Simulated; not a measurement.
Al₃InAs₄ as one 8-atom ordering on the zincblende lattice, 8 atoms and 82 valence electrons in a cell of about 193 Å³, was run 7 times in a plane-wave code, each time on 4 threads of Arm Neoverse V1 (shared host). The times are single readings and vary with the host's load.

```
                  run  k mesh  irreducible k  cutoff (eV)  plane waves  bands  SCF iterations  wall time  peak host memory (GiB)
      relaxation, PBE   6×6×2             20          420         3887     50              46       32 s                    0.48
   relaxation, r2SCAN   6×6×2             20          500         4963     50              34       51 s                    0.93
           bands, PBE   6×6×2             20          420         3791     47               7       19 s                    0.78
 single point, r2SCAN   6×6×2             20          500         4963     47               7       12 s                    0.77
  single point, HSE06   4×4×2             12          420         3791     47              19    2.1 min                     2.8
single point, PBE+SOC   6×6×2             20          420         3791     94               8       54 s                     1.9
   single point, PBE0   4×4×2             12          420         3791     47              22    2.3 min                     2.8
```

The slowest run (single point, PBE0) took about 12 times as long as the quickest (single point, r2SCAN).

Only the levels marked +SOC include spin-orbit coupling.
